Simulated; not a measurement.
**GdBi (zincblende structure)**

Level of theory: DFT, PBE+U (U_eff = 6 eV on Gd 4f), scalar-relativistic, collinear spin; plane waves to 420 eV with PAW datasets, Γ-centred 6×6×3 mesh, 0.05 eV Gaussian smearing. The datasets are the program's generated set soft_2.

```xyz
4
Lattice="0.0000 3.5766 3.5766 7.1533 3.5766 3.5766 7.1533 7.1533 0.0000" Properties=species:S:1:pos:R:3 pbc="T T T"
Gd    0.0000    0.0000    0.0000
Bi    1.7883    1.7883    1.7883
Gd    3.5766    3.5766    0.0000
Bi    5.3650    5.3650    1.7883
```

This is a trial structure: such lanthanide and actinide compounds mostly take the rock-salt structure.

Magnetic state: antiferromagnetic, site spin moments Gd 7.13, -7.13 μB.

The run above is the reference. The same cell was run again with other input settings; several of them aren't fit for production, so the rows show the settings' effect and aren't properties of the material.

```tsv
keys changed	outcome	ΔE (meV/atom)	P (GPa)	gap on the mesh (eV)	cell moment (μB)	largest force component (eV/Å)	SCF iterations	rough core-seconds	new warnings
none (reference)	converged	0.0	0.0	1.19	0.00	0.000	–	–	–
hamiltonian.pseudopotentials: {"kind": "nc", "accuracy": "standard"}	refused	–	–	–	–	–	0	0.1	–
hamiltonian.pseudopotentials: {"kind": "paw", "source": "jth"}	refused	–	–	–	–	–	0	0.1	–
crystal.symmetry: {"detect": false}; scf.n_extra_bands: 16	converged	0.0	0.0	1.19	0.00	0.000	11	110	–
scf.convergence.dr2_threshold: 1e-06	converged	0.0	0.0	1.19	0.00	0.000	9	19	force scf threshold loose; stress scf threshold loose
```

These changes also left energy (to 0.1 meV/atom), pressure, gap, moment and forces as in the reference: scf.convergence.dr2_threshold: 1e-11 | scf.algorithm: "density_mixing"; accuracy: "high".

ΔE is the energy with the smearing extrapolated to zero. It is left out where the change alters the Hamiltonian or the spin treatment. The varied runs start from atomic densities (corrected by the program's trained start where that serves), with the default search for lower states unless a row changes it, while the reference went on from a saved state, so a magnet may end in another state whatever the setting.

(1) What happens with these changes: hamiltonian.hubbard: {"sites": [{"species": "Gd", "l": "f", "u_eff": 6.0}]} → {"sites": [{"species": "Gd", "l": "f", "u_eff": 1.0}], "double_counting": "fll"}; scf.occupations.method: "gaussian" → "cold"; scf.occupations.width: 0.05 → 0.3; basis.ecutrho_ratio: 4 → 8?

(2) What happens with these changes: kpoints.mp_grid.grid: [6, 6, 3] → [4, 4, 2]?

Answers:

(1) outcome converged, P (GPa) 0.0, gap on the mesh (eV) 0.82, cell moment (μB) 0.00, largest force component (eV/Å) 0.000, SCF iterations 26, rough core-seconds 50.

(2) outcome converged, ΔE (meV/atom) 1.5, P (GPa) 0.0, gap on the mesh (eV) 1.19, cell moment (μB) 0.00, largest force component (eV/Å) 0.000, SCF iterations 11, rough core-seconds 12.

1 further run (cut off, refused for memory, with changed atoms or starts, or in doubt) is left out.

Of the reference: For elements this heavy, spin–orbit coupling would shift levels and gaps; it isn't included here. The run wasn't fully tested for a lower electronic state. Site moments are of spin, integrated over atomic spheres.

Hardware used for the timed runs behind this: 2 threads of Intel Xeon Platinum 8488C (Sapphire Rapids). The hosts were shared, and the program was a development build.
